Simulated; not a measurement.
# Se on Ti(0001): change of the work function, part 2 of 4

How does Se on the fcc site change the work function of Ti(0001) as the layer fills?

Plane-wave DFT, PBE, built-in PAW.

So far, work function, upper face (eV): step 2 (the clean slab) 4.37.

**3. Adsorbate added, k-mesh 4×4×1, coverage 0.111 ML**

System of this step: Se/Ti(0001). The cell holds 37 atoms: 36 Ti and 1 Se. Cell: a = 8.850 Å, b = 8.850 Å, c = 27.249 Å, α = 90.0°, β = 90.0°, γ = 60.0°. Vacuum lies along c.

The clean slab as it ended is repeated in the plane and the adsorbate is set on one face; the cell's size fixes the coverage, and the k-mesh shrinks with it to keep the sampling density about even. Adsorbate and upper layers relax, since the dipole depends on the height.

Contents of input.yaml:

```yaml
crystal:
  lattice:
    - [8.8500000001, 0.0, 0.0]
    - [4.425, 7.6643248235, 0.0]
    - [0.0, 0.0, 27.2486425666]
  atoms:
    - { symbol: Ti, position: [0.2222222222, 0.2222222222, 0.3302916825] }
    - { symbol: Ti, position: [0.0, 0.0, 0.4162519278] }
    - { symbol: Ti, position: [0.2222222222, 0.2222222222, 0.5047078503] }
    - { symbol: Ti, position: [0.0, 0.0, 0.5842962136] }
    - { symbol: Ti, position: [0.2222222222, 0.5555555556, 0.3302916825] }
    - { symbol: Ti, position: [0.0, 0.3333333333, 0.4162519278] }
    - { symbol: Ti, position: [0.2222222222, 0.5555555556, 0.5047078503] }
    - { symbol: Ti, position: [0.0, 0.3333333333, 0.5842962136] }
    - { symbol: Ti, position: [0.2222222222, 0.8888888889, 0.3302916825] }
    - { symbol: Ti, position: [0.0, 0.6666666667, 0.4162519278] }
    - { symbol: Ti, position: [0.2222222222, 0.8888888889, 0.5047078503] }
    - { symbol: Ti, position: [0.0, 0.6666666667, 0.5842962136] }
    - { symbol: Ti, position: [0.5555555556, 0.2222222222, 0.3302916825] }
    - { symbol: Ti, position: [0.3333333333, 0.0, 0.4162519278] }
    - { symbol: Ti, position: [0.5555555556, 0.2222222222, 0.5047078503] }
    - { symbol: Ti, position: [0.3333333333, 0.0, 0.5842962136] }
    - { symbol: Ti, position: [0.5555555556, 0.5555555556, 0.3302916825] }
    - { symbol: Ti, position: [0.3333333333, 0.3333333333, 0.4162519278] }
    - { symbol: Ti, position: [0.5555555556, 0.5555555556, 0.5047078503] }
    - { symbol: Ti, position: [0.3333333333, 0.3333333333, 0.5842962136] }
    - { symbol: Ti, position: [0.5555555556, 0.8888888889, 0.3302916825] }
    - { symbol: Ti, position: [0.3333333333, 0.6666666667, 0.4162519278] }
    - { symbol: Ti, position: [0.5555555556, 0.8888888889, 0.5047078503] }
    - { symbol: Ti, position: [0.3333333333, 0.6666666667, 0.5842962136] }
    - { symbol: Ti, position: [0.8888888889, 0.2222222222, 0.3302916825] }
    - { symbol: Ti, position: [0.6666666667, 0.0, 0.4162519278] }
    - { symbol: Ti, position: [0.8888888889, 0.2222222222, 0.5047078503] }
    - { symbol: Ti, position: [0.6666666667, 0.0, 0.5842962136] }
    - { symbol: Ti, position: [0.8888888889, 0.5555555556, 0.3302916825] }
    - { symbol: Ti, position: [0.6666666667, 0.3333333333, 0.4162519278] }
    - { symbol: Ti, position: [0.8888888889, 0.5555555556, 0.5047078503] }
    - { symbol: Ti, position: [0.6666666667, 0.3333333333, 0.5842962136] }
    - { symbol: Ti, position: [0.8888888889, 0.8888888889, 0.3302916825] }
    - { symbol: Ti, position: [0.6666666667, 0.6666666667, 0.4162519278] }
    - { symbol: Ti, position: [0.8888888889, 0.8888888889, 0.5047078503] }
    - { symbol: Ti, position: [0.6666666667, 0.6666666667, 0.5842962136] }
    - { symbol: Se, position: [0.1111111111, 0.1111111111, 0.6697083175] }
kpoints:
  mp_grid: { grid: [4, 4, 1] }
hamiltonian:
  xc: pbe
scf:
  occupations: { method: fermi_dirac, width: 0.1 }
  convergence: { dr2_threshold: 1.0e-08 }
efield:
  axis: 3
  dipole_correction: true
  ramp_position: 0.97
  ramp_width: 0.06
relax:
  f_tol: 0.02
  max_steps: 60
  constraints:
    - { sites: [0, 1, 4, 5, 8, 9, 12, 13, 16, 17, 20, 21, 24, 25, 28, 29, 32, 33] }
output:
  write_potential: true
  write_density: true
  volumetric_format: npy
```

Run with:

```
$ dft run input.yaml --threads 4 --pin off --max-ram 16384MiB --backend cpu --events-out ev --progress --plain --runs-dir out
```

Numbers of over 12 decimals in the logs are rounded to 6 here.

What it wrote:

```text
[...]
Crystal: 37 atoms, lattice volume = 1848.256 Å³
Basis set: ecut = 420 eV, 36133 PW (Γ), exchange–correlation on 120×120×384 points (8 copies of the dense FFT grid, shifted against one another)
Bands: 269, of which v1, the nominal top of the filled ones, is band 224 counted from 1 (223 counted from 0)
Symmetry: 6 space group operations
[...]
k-points: 4 of 16 (time reversal used)
[...]
SCF iter   1: F=—  HF=-95443.438978 eV  |F-HF|=—  |Δ(HF+E_count)|=         —  Δρ=5.28e-3  dr2=2.16e0  ethr=1.77e-3  p=-0.140 e·Å  D=-1.37e-2 V/Å  ΔV_dip=0.37 eV  dr2_dipole=3.12e-3  V_vac-E_F(+/−)=4.45/4.08 eV  ⟨swp⟩=11.0  Hψ=5399  notcnv=0
[...]
SCF iter  11: F=-95443.384614 eV  HF=-95443.384614 eV  |F-HF|=2.78e-9  |Δ(HF+E_count)|=   1.48e-8  Δρ=3.06e-7  dr2=2.96e-9  ethr=2.23e-12  p=-0.130 e·Å  D=-1.27e-2 V/Å  ΔV_dip=0.35 eV  dr2_dipole=1.24e-10  V_vac-E_F(+/−)=4.76/4.42 eV  ⟨swp⟩=10.5  Hψ=6303  notcnv=0
SCF 1 converged in 11 iterations: F = -95443.384614 eV  dr2 = 2.96e-9
[...]
relax step   1: F+E_penalty+E_count = -95443.38461448 eV  Δ(F+E_penalty+E_count) = +0.000e0 eV  max|allowed force component| = 2.758e0 eV/Å  Δτ_max = 0.0000 Å  (11 SCF iters, accepted)
[...]
SCF iter   1: F=—  HF=-95444.019575 eV  |F-HF|=—  |Δ(HF+E_count)|=         —  Δρ=3.21e-3  dr2=8.79e-1  ethr=1.60e-4  p=-0.130 e·Å  D=-1.27e-2 V/Å  ΔV_dip=0.35 eV  dr2_dipole=5.80e-2  V_vac-E_F(+/−)=4.77/4.42 eV  ⟨swp⟩=1.5  Hψ=3092  notcnv=0
[...]
eigensolver tolerance schedule calibrated: the retry pair's looser diagonalisation under-reported the residual by θ = 0.18 (0.14/decade); ethr = c·dr2/N_el runs at the constant in force after the calibration composes with the one it found (an armed cap, an earlier calibration), c = 4.9e-2
[...]
SCF iter   2: F=—  HF=-95443.977296 eV  |F-HF|=—  |Δ(HF+E_count)|=   4.23e-2  Δρ=1.43e-3  dr2=1.06e-1  ethr=9.55e-5  p=-0.065 e·Å  D=-6.37e-3 V/Å  ΔV_dip=0.17 eV  dr2_dipole=7.59e-3  V_vac-E_F(+/−)=4.59/4.42 eV  ⟨swp⟩=3.0  Hψ=1493  notcnv=0
[...]
SCF iter  10: F=-95443.967015 eV  HF=-95443.967015 eV  |F-HF|=4.45e-9  |Δ(HF+E_count)|=   6.48e-9  Δρ=2.59e-7  dr2=2.59e-9  ethr=1.09e-12  p=-0.073 e·Å  D=-7.15e-3 V/Å  ΔV_dip=0.19 eV  dr2_dipole=2.57e-10  V_vac-E_F(+/−)=4.61/4.42 eV  ⟨swp⟩=16.0  Hψ=9524  notcnv=0
SCF 2 converged in 10 iterations: F = -95443.967015 eV  dr2 = 2.59e-9
relax step   2: F+E_penalty+E_count = -95443.96701460 eV  Δ(F+E_penalty+E_count) = -5.824e-1 eV  max|allowed force component| = 1.613e0 eV/Å  Δτ_max = 0.1949 Å  (10 SCF iters, accepted)
SCF iter   1: F=—  HF=-95444.189547 eV  |F-HF|=—  |Δ(HF+E_count)|=         —  Δρ=2.73e-3  dr2=7.55e-1  ethr=1.65e-3  p=-0.073 e·Å  D=-7.15e-3 V/Å  ΔV_dip=0.19 eV  dr2_dipole=1.32e-1  V_vac-E_F(+/−)=4.62/4.42 eV  ⟨swp⟩=3.2  Hψ=1872  notcnv=0
[...]
SCF iter  10: F=-95444.153150 eV  HF=-95444.153150 eV  |F-HF|=2.90e-9  |Δ(HF+E_count)|=   7.35e-9  Δρ=2.63e-7  dr2=3.23e-9  ethr=2.23e-12  p=-0.031 e·Å  D=-3.01e-3 V/Å  ΔV_dip=0.08 eV  dr2_dipole=1.12e-11  V_vac-E_F(+/−)=4.50/4.42 eV  ⟨swp⟩=15.8  Hψ=9455  notcnv=0
SCF 3 converged in 10 iterations: F = -95444.153150 eV  dr2 = 3.23e-9
relax step   3: F+E_penalty+E_count = -95444.15315013 eV  Δ(F+E_penalty+E_count) = -1.861e-1 eV  max|allowed force component| = 3.055e-1 eV/Å  Δτ_max = 0.1948 Å  (10 SCF iters, accepted)
[...]
relax step   4: F+E_penalty+E_count = -95444.18234913 eV  Δ(F+E_penalty+E_count) = -2.920e-2 eV  max|allowed force component| = 1.439e-1 eV/Å  Δτ_max = 0.0837 Å  (10 SCF iters, accepted)
[...]
relax step   5: F+E_penalty+E_count = -95444.18691935 eV  Δ(F+E_penalty+E_count) = -4.570e-3 eV  max|allowed force component| = 4.759e-2 eV/Å  Δτ_max = 0.0204 Å  (9 SCF iters, accepted)
[...]
relax step   6: F+E_penalty+E_count = -95444.18807017 eV  Δ(F+E_penalty+E_count) = -1.151e-3 eV  max|allowed force component| = 3.845e-2 eV/Å  Δτ_max = 0.0130 Å  (9 SCF iters, accepted)
SCF iter   1: F=—  HF=-95444.187902 eV  |F-HF|=—  |Δ(HF+E_count)|=         —  Δρ=3.89e-4  dr2=2.11e-2  ethr=4.44e-5  p=-0.034 e·Å  D=-3.37e-3 V/Å  ΔV_dip=0.09 eV  dr2_dipole=2.50e-3  V_vac-E_F(+/−)=4.51/4.42 eV  ⟨swp⟩=1.8  Hψ=1310  notcnv=0
[...]
SCF iter   8: F=-95444.188544 eV  HF=-95444.188544 eV  |F-HF|=8.98e-9  |Δ(HF+E_count)|=   2.82e-8  Δρ=1.88e-7  dr2=1.45e-9  ethr=2.23e-12  p=-0.034 e·Å  D=-3.37e-3 V/Å  ΔV_dip=0.09 eV  dr2_dipole=4.60e-11  V_vac-E_F(+/−)=4.51/4.42 eV  ⟨swp⟩=11.0  Hψ=7413  notcnv=0
SCF 7 converged in 8 iterations: F = -95444.188544 eV  dr2 = 1.45e-9
relax step   7: F+E_penalty+E_count = -95444.18854385 eV  Δ(F+E_penalty+E_count) = -4.737e-4 eV  max|allowed force component| = 3.042e-3 eV/Å  Δτ_max = 0.0053 Å  (8 SCF iters, accepted)
NSCF: frozen V_eff on 4 k-points
[...]
SCF converged after 8 iterations
Free energy (F): -95444.188544 eV
[...]
Internal energy: -95441.943339 eV  (E = F + TS)
E sigma→0 (E₀):  -95443.065941 eV
Entropy (-TS):   -2.245205 eV (-60.681 meV/atom)
Fermi energy:    1.861123 eV
Dipole field:    D = -0.003366 V/Å  (p = -0.034379 e·Å, saw-weighted, corrected)
Work function:   Φ+ = 4.5104 eV   Φ− = 4.4187 eV
[...]
--- Forces (eV/Å), atoms counted from 1 ---
  atom   1  Ti     0.00615644     0.00355442     0.60411797
  atom   2  Ti     0.02776238     0.01602862    -0.54964549
  atom   3  Ti     0.00141858     0.00081902    -0.00093030
  atom   4  Ti    -0.00040406    -0.00023329     0.00200761
  atom   5  Ti    -0.00631187     0.00364416     0.61023823
  atom   6  Ti     0.00000000    -0.03205723    -0.54964549
  atom   7  Ti     0.00018369    -0.00010605     0.00045052
  atom   8  Ti    -0.00000000     0.00046657     0.00200761
  atom   9  Ti     0.00000000    -0.00710885     0.60411797
  atom  10  Ti     0.02918530    -0.01685014    -0.68175518
  atom  11  Ti     0.00000000    -0.00163804    -0.00093030
  atom  12  Ti    -0.00263460     0.00152109    -0.00002197
  atom  13  Ti     0.00000000    -0.00728831     0.61023823
  atom  14  Ti    -0.02776238     0.01602862    -0.54964549
  atom  15  Ti    -0.00000000     0.00021211     0.00045052
  atom  16  Ti     0.00040406    -0.00023329     0.00200761
  atom  17  Ti     0.00631187     0.00364416     0.61023823
  atom  18  Ti    -0.01833852    -0.01058775    -0.56056627
  atom  19  Ti    -0.00018369    -0.00010605     0.00045052
  atom  20  Ti    -0.00001168    -0.00000675    -0.00145199
  atom  21  Ti    -0.00617515     0.00356522     0.57826449
  atom  22  Ti    -0.00000000     0.02117550    -0.56056627
  atom  23  Ti    -0.00142309     0.00082162    -0.00137118
  atom  24  Ti    -0.00000000     0.00001349    -0.00145199
  atom  25  Ti    -0.00615644     0.00355442     0.60411797
  atom  26  Ti    -0.00000000     0.03370028    -0.68175518
  atom  27  Ti    -0.00141858     0.00081902    -0.00093030
  atom  28  Ti     0.00000000    -0.00304217    -0.00002197
  atom  29  Ti     0.00000000    -0.00713045     0.57826449
  atom  30  Ti     0.01833852    -0.01058775    -0.56056627
  atom  31  Ti     0.00000000    -0.00164324    -0.00137118
  atom  32  Ti     0.00001168    -0.00000675    -0.00145199
  atom  33  Ti     0.00617515     0.00356522     0.57826449
  atom  34  Ti    -0.02918530    -0.01685014    -0.68175518
  atom  35  Ti     0.00142309     0.00082162    -0.00137118
  atom  36  Ti     0.00263460     0.00152109    -0.00002197
  atom  37  Se     0.00000000    -0.00000000     0.00196402
  max |Σ_I F_I| component: 2.66e-5 eV/Å
--- Band table (eV) ---
  k-point 0: bands = [... 220 lower, 1.8596, 1.8644, 1.8800, 1.8800, 1.9130, 1.9426, 1.9446, 1.9446, ... 41 higher]
  k-point 1: bands = [... 220 lower, 1.7964, 1.8065, 1.8258, 1.8587, 1.8844, 1.8858, 1.9256, 1.9582, ... 41 higher]
  k-point 2: bands = [... 220 lower, 1.7786, 1.8099, 1.8201, 1.8662, 1.8787, 1.9056, 1.9312, 1.9647, ... 41 higher]
  k-point 3: bands = [... 220 lower, 1.7138, 1.7531, 1.8264, 1.8615, 1.8908, 1.8919, 1.9265, 1.9449, ... 41 higher]
--- Relaxed structure (7 steps of the walk, 7 accepted, 0 SCFs on fresh bases) ---
  F+E_penalty+E_count = -95444.18854385 eV   max|allowed force component| = 3.042e-3 eV/Å
  atoms:
    - { symbol: Ti, position: [0.222222, 0.222222, 0.330292] }
    - { symbol: Ti, position: [1.1111101403313757e-11, 1.111110140331376e-11, 0.416252] }
    - { symbol: Ti, position: [0.222059, 0.222059, 0.505527] }
    - { symbol: Ti, position: [-0.00511046, -0.00511046, 0.585091] }
    - { symbol: Ti, position: [0.222222, 0.555556, 0.330292] }
    - { symbol: Ti, position: [1.1111112030448567e-11, 0.333333, 0.416252] }
    - { symbol: Ti, position: [0.221210, 0.556062, 0.504754] }
    - { symbol: Ti, position: [-0.00511046, 0.343554, 0.585091] }
    - { symbol: Ti, position: [0.222222, 0.888889, 0.330292] }
    - { symbol: Ti, position: [-2.2222279572048365e-11, 0.666667, 0.416252] }
    - { symbol: Ti, position: [0.222059, 0.889215, 0.505527] }
    - { symbol: Ti, position: [-0.00300888, 0.668171, 0.583415] }
    - { symbol: Ti, position: [0.555556, 0.222222, 0.330292] }
    - { symbol: Ti, position: [0.333333, 1.111110140331376e-11, 0.416252] }
    - { symbol: Ti, position: [0.556062, 0.221210, 0.504754] }
    - { symbol: Ti, position: [0.343554, -0.00511046, 0.585091] }
    - { symbol: Ti, position: [0.555556, 0.555556, 0.330292] }
    - { symbol: Ti, position: [0.333333, 0.333333, 0.416252] }
    - { symbol: Ti, position: [0.556062, 0.556062, 0.504754] }
    - { symbol: Ti, position: [0.335287, 0.335287, 0.584979] }
    - { symbol: Ti, position: [0.555556, 0.888889, 0.330292] }
    - { symbol: Ti, position: [0.333333, 0.666667, 0.416252] }
    - { symbol: Ti, position: [0.556665, 0.888334, 0.502855] }
    - { symbol: Ti, position: [0.335287, 0.662759, 0.584979] }
    - { symbol: Ti, position: [0.888889, 0.222222, 0.330292] }
    - { symbol: Ti, position: [0.666667, -2.2222234688031946e-11, 0.416252] }
    - { symbol: Ti, position: [0.889215, 0.222059, 0.505527] }
    - { symbol: Ti, position: [0.668171, -0.00300888, 0.583415] }
    - { symbol: Ti, position: [0.888889, 0.555556, 0.330292] }
    - { symbol: Ti, position: [0.666667, 0.333333, 0.416252] }
    - { symbol: Ti, position: [0.888334, 0.556665, 0.502855] }
    - { symbol: Ti, position: [0.662759, 0.335287, 0.584979] }
    - { symbol: Ti, position: [0.888889, 0.888889, 0.330292] }
    - { symbol: Ti, position: [0.666667, 0.666667, 0.416252] }
    - { symbol: Ti, position: [0.888334, 0.888334, 0.502855] }
    - { symbol: Ti, position: [0.668171, 0.668171, 0.583415] }
    - { symbol: Se, position: [0.111111, 0.111111, 0.652241] }
```

Run time: 16 min. Hardware: 4 threads of Arm Neoverse V1, shared host; peak memory 8.2 GiB; 43 min of CPU time.

Relaxation path:

```tsv
step	energy less that of the first step (eV)	largest force component (eV/Å)
1	0.0000	2.7578
2	-0.5824	1.6132
3	-0.7685	0.3055
4	-0.7977	0.1439
5	-0.8023	0.0476
6	-0.8035	0.0385
7	-0.8039	0.0030
```

Forces are held to the 6 operations that the run works with; a distortion that breaks them can't arise in this run.

The atoms that moved most (Å):

```tsv
atom	dx	dy	dz	length
Se37	0.000	0.000	-0.476	0.476
Ti4	-0.068	-0.039	0.022	0.081
Ti8	0.000	0.078	0.022	0.081
Ti16	0.068	-0.039	0.022	0.081
Ti35	-0.007	-0.004	-0.050	0.051
Ti31	0.000	0.009	-0.050	0.051
Ti23	0.007	-0.004	-0.050	0.051
Ti32	-0.026	0.015	0.019	0.035
```

The relaxed structure:

```
Ti Se
1.0
     8.85000    0.00000    0.00000
     4.42500    7.66432    0.00000
     0.00000    0.00000   27.24864
Ti Se
36 1
Direct
  0.22222 0.22222 0.33029
  0.00000 0.00000 0.41625
  0.22206 0.22206 0.50553
  0.99489 0.99489 0.58509
  0.22222 0.55556 0.33029
  0.00000 0.33333 0.41625
  0.22121 0.55606 0.50475
  0.99489 0.34355 0.58509
  0.22222 0.88889 0.33029
  0.00000 0.66667 0.41625
  0.22206 0.88922 0.50553
  0.99699 0.66817 0.58341
  0.55556 0.22222 0.33029
  0.33333 0.00000 0.41625
  0.55606 0.22121 0.50475
  0.34355 0.99489 0.58509
  0.55556 0.55556 0.33029
  0.33333 0.33333 0.41625
  0.55606 0.55606 0.50475
  0.33529 0.33529 0.58498
  0.55556 0.88889 0.33029
  0.33333 0.66667 0.41625
  0.55667 0.88833 0.50285
  0.33529 0.66276 0.58498
  0.88889 0.22222 0.33029
  0.66667 0.00000 0.41625
  0.88922 0.22206 0.50553
  0.66817 0.99699 0.58341
  0.88889 0.55556 0.33029
  0.66667 0.33333 0.41625
  0.88833 0.55667 0.50285
  0.66276 0.33529 0.58498
  0.88889 0.88889 0.33029
  0.66667 0.66667 0.41625
  0.88833 0.88833 0.50285
  0.66817 0.66817 0.58341
  0.11111 0.11111 0.65224
```

This step gave:

| Property | Result |
| --- | --- |
| energy at zero smearing | -95443.0659 eV |
| work function, upper face | 4.510 eV |
| work function, lower face | 4.419 eV |
| dipole along the normal | -0.03438 e·Å |
| step between the vacuum levels | 0.09172 eV |

Running mean over 2.342 Å of the planar mean; the ramp of the sawtooth is left out. Table of electron's electrostatic potential energy less the Fermi level by z:

z (Å), electron's electrostatic potential energy less the Fermi level (eV) and a bar from the least value:
```
      3.5       4.42 ##############################
      4.0       4.42 ##############################
      4.5       4.41 ##############################
      5.0       4.40 ##############################
      5.5       4.36 ##############################
      6.0       4.24 #############################
      6.5       3.88 ############################
      7.0       2.89 ##########################
      7.5       0.39 ####################
      8.0      -3.13 ###########
      8.5      -5.88 ####
      9.0      -6.74 ##
      9.5      -6.71 ##
     10.0      -6.59 ##
     10.5      -6.56 ##
     11.0      -6.58 ##
     11.5      -6.57 ##
     12.0      -6.41 ###
     12.5      -6.30 ###
     13.0      -6.36 ###
     13.5      -6.57 ##
     14.0      -6.90 ##
     14.5      -7.43 
     15.0      -7.56 
     15.5      -7.25 #
     16.0      -6.89 ##
     16.5      -5.90 ####
     17.0      -3.19 ###########
     17.5       0.08 ###################
     18.0       2.33 #########################
     18.5       3.34 ###########################
     19.0       3.90 ############################
     19.5       4.27 #############################
     20.0       4.45 ##############################
     20.5       4.50 ##############################
     21.0       4.51 ##############################
     21.5       4.51 ##############################
     22.0       4.51 ##############################
     22.5       4.51 ##############################
     23.0       4.51 ##############################
     23.5       4.51 ##############################
     24.0       4.51 ##############################
```

The relaxation took 7 steps and lowered the energy by 0.80 eV; the largest force on the free atoms ends at 0.0030 eV/Å.

The covered face has 4.51 eV, +0.14 eV against the clean one; the bare back face has moved by -0.00 eV, a measure of how thin the slab is.

(Continued in part 3 of 4.)

[Logs are printed without paths, hosts, clocks, repeated set-up lines and the standing remarks that a program may print on its own settings, such as how far it seeks lower states.]

[Hosts, paths, dates, database ids (printed as entryN), source tags and the programs' standing remarks are cut or masked in the printed files.]

[Maps of the electrostatic potential energy from the program leave out the sawtooth potential of an applied field or a dipole correction, so their vacuum need not be flat; planar profiles and work functions include it.]
